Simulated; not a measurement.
TaF3: balancing the decomposition

Computed with DFT PBE, scalar-relativistic, plane waves, PAW. All cells share a 420 eV cutoff and Γ-centred k meshes spaced at most about 0.3 Å⁻¹ (about 0.25 or finer for metals, 2π included). Spin is collinear in cells that carry moments; the others ran without spin or lost their moments.

The zero of energy is the elements' standard structures at the same level (F₂ as a molecule); no fitted shifts are applied.

All energies are static (0 K, no zero-point motion). Weakly bound directions are ill-defined at this level, which has no dispersion term (TaF5 C2/m). Spin–orbit coupling, which can matter for Ta, is left out. The magnetic state reached may not be the lowest.

A trial structure of TaF3 (reached from: random cell; relaxed: space group Pm-3m (No. 221), a = 4.165 Å) has a formation energy of -2.423 eV/atom. At its composition the lowest mixture among the elements and 2 reference phases computed alike (others may be missing) consists of these:

```json
{"phase": "Ta (solid)", "source": "element", "ΔE_f (eV/atom)": "-0.001"}
{"phase": "TaF5 (C2/m)", "source": "Materials Project", "ΔE_f (eV/atom)": "-3.235"}
```

The lowest database cell of Ta (-0.001) lies slightly below the reference, hence the non-zero entry.

Question: Write the balanced decomposition and find its energy per atom, per formula unit and per mole of formula units.

Answer: Balancing Ta and F gives 5 TaF3 → 2 Ta + 3 TaF5. The left side holds 20 atoms, and the products take 2/20 (Ta) and 18/20 (TaF5) of them. The mixture therefore lies at 2/20 × (-0.001) + 18/20 × (-3.235) = -2.912 eV/atom. The reaction energy is -2.912 − (-2.423) = -0.489 eV/atom. Times 4 atoms that is -1.956 eV per TaF3, and times 96.485 it is -189 kJ per mole of TaF3. Decomposition is downhill, so the trial structure is unstable against this mixture.
